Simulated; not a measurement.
Molecular dynamics on a 2×2×1 supercell (16 atoms) of Zn2SeS (ordering on wurtzite), relaxed with r2SCAN. Forces come from PBE in a PAW code: Langevin thermostat and barostat (NPT), 100 K, steps of 3 fs. Classical nuclei, no spin polarisation; a few dozen steps show the first response, not equilibrium. The structure comes from a prototype and may be hypothetical.

```yaml
crystal:
  lattice:
    - [7.8060337304, 0.0, 0.0]
    - [-3.9030168652, 6.7602235133, 0.0]
    - [0.0, 0.0, 6.410901678]
  atoms:
    - { symbol: S, position: [0.3333333333, 0.1666666667, 0.0009316474] }
    - { symbol: Se, position: [0.1666666667, 0.3333333333, 0.4978310186] }
    - { symbol: Zn, position: [0.3333333333, 0.1666666667, 0.6368359439] }
    - { symbol: Zn, position: [0.1666666667, 0.3333333333, 0.11440139] }
    - { symbol: S, position: [0.3333333333, 0.6666666667, 0.0009316474] }
    - { symbol: Se, position: [0.1666666667, 0.8333333333, 0.4978310186] }
    - { symbol: Zn, position: [0.3333333333, 0.6666666667, 0.6368359439] }
    - { symbol: Zn, position: [0.1666666667, 0.8333333333, 0.11440139] }
    - { symbol: S, position: [0.8333333333, 0.1666666667, 0.0009316474] }
    - { symbol: Se, position: [0.6666666667, 0.3333333333, 0.4978310186] }
    - { symbol: Zn, position: [0.8333333333, 0.1666666667, 0.6368359439] }
    - { symbol: Zn, position: [0.6666666667, 0.3333333333, 0.11440139] }
    - { symbol: S, position: [0.8333333333, 0.6666666667, 0.0009316474] }
    - { symbol: Se, position: [0.6666666667, 0.8333333333, 0.4978310186] }
    - { symbol: Zn, position: [0.8333333333, 0.6666666667, 0.6368359439] }
    - { symbol: Zn, position: [0.6666666667, 0.8333333333, 0.11440139] }
kpoints:
  mp_grid: { grid: [3, 3, 2] }
hamiltonian:
  xc: pbe
scf:
  occupations: { method: fermi_dirac, width: 0.02 }
md:
  ensemble: npt_langevin
  temperature: 100
  timestep: 3.0
  n_steps: 40
  initial_velocities: maxwell_boltzmann
  seed: 2433
```

Command: `dft run input.yaml --threads 4 --pin off --max-ram 3686MiB --backend cpu --events-out ev --progress --plain --runs-dir out`. It ended after 7.6 min on 4 threads of Arm Neoverse V1, with other jobs on the host, load about 0.6 per core; peak host memory 1.4 GiB.

```csv
step,t (fs),T (K),free energy F from step 0 (meV/atom),kinetic energy (meV/atom),pressure (GPa),volume (Å³/atom),largest force (eV/Å)
0,0,94,0.0,12.1,2.21,21.14,0.03
1,3,97,0.2,12.5,2.22,21.15,0.12
2,6,99,0.5,12.8,2.20,21.16,0.21
3,9,94,0.9,12.1,2.13,21.18,0.30
4,12,89,1.3,11.5,2.02,21.22,0.36
5,15,69,1.7,8.9,1.86,21.27,0.42
6,18,62,2.0,8.1,1.68,21.33,0.47
7,21,54,2.2,7.0,1.46,21.40,0.51
8,24,50,2.4,6.4,1.24,21.48,0.54
9,27,49,2.5,6.3,1.00,21.56,0.57
10,30,50,2.5,6.4,0.73,21.65,0.60
11,33,51,2.7,6.6,0.45,21.74,0.63
12,36,44,2.9,5.7,0.15,21.85,0.64
13,39,46,3.1,5.9,-0.14,21.95,0.65
14,42,44,3.4,5.6,-0.42,22.05,0.64
15,45,49,3.8,6.3,-0.69,22.15,0.63
16,48,61,4.4,7.9,-0.94,22.25,0.62
17,51,60,5.1,7.7,-1.18,22.34,0.60
18,54,72,5.9,9.4,-1.39,22.43,0.59
19,57,75,6.8,9.6,-1.59,22.51,0.57
20,60,87,7.9,11.3,-1.76,22.58,0.54
21,63,89,9.0,11.4,-1.92,22.65,0.54
22,66,90,10.2,11.7,-2.04,22.70,0.58
23,69,73,11.3,9.5,-2.14,22.75,0.62
24,72,70,12.1,9.0,-2.20,22.77,0.64
25,75,83,12.7,10.7,-2.22,22.79,0.64
26,78,86,13.2,11.1,-2.23,22.79,0.64
27,81,81,13.3,10.5,-2.20,22.78,0.63
28,84,84,13.1,10.9,-2.15,22.75,0.61
29,87,83,12.8,10.7,-2.08,22.72,0.59
30,90,89,12.3,11.5,-2.00,22.68,0.57
31,93,87,11.7,11.3,-1.91,22.64,0.56
32,96,87,10.9,11.3,-1.79,22.58,0.55
33,99,71,10.1,9.2,-1.67,22.52,0.55
34,102,76,9.1,9.9,-1.52,22.46,0.54
35,105,88,8.4,11.3,-1.37,22.40,0.55
36,108,97,7.7,12.6,-1.23,22.34,0.58
37,111,98,7.0,12.7,-1.09,22.28,0.59
38,114,106,6.5,13.7,-0.94,22.22,0.61
```

The temperature starts at 94 K, is lowest at step 14 (44 K, 42 fs) and ends at 106 K. The atoms start on their lattice sites with kinetic energy alone, so much of it first passes into potential energy. The job's limit cut the run after 38 of 40 steps.

Positions (Å) and forces (eV/Å) at step 38:
```
cell (Å): 7.936 0.000 0.000; -3.968 6.873 0.000; 0.000 0.000 6.518
S    2.047   1.099   0.010    -0.063   0.084  -0.039
Se  -0.006   2.232   3.238    -0.202  -0.017   0.572
Zn   1.997   1.104   4.177    -0.147   0.082  -0.127
Zn   0.004   2.189   0.831     0.290   0.011  -0.264
S    0.105   4.432  -0.008    -0.299   0.434  -0.118
Se  -1.933   5.726   3.191    -0.052  -0.177   0.194
Zn   0.039   4.572   4.135    -0.113  -0.285  -0.054
Zn  -1.840   5.714   0.698    -0.138  -0.269  -0.031
S    5.982   1.114   0.034    -0.133   0.076  -0.275
Se   3.935   2.285   3.234     0.094  -0.045  -0.117
Zn   5.834   1.086   4.192     0.424   0.161  -0.233
Zn   4.021   2.299   0.701    -0.143   0.030   0.149
S    4.022   4.568  -0.026     0.080   0.148  -0.023
Se   1.968   5.716   3.206     0.324  -0.049   0.019
Zn   4.016   4.559   4.096    -0.110   0.207   0.092
Zn   1.979   5.740   0.662     0.189  -0.392   0.254
```
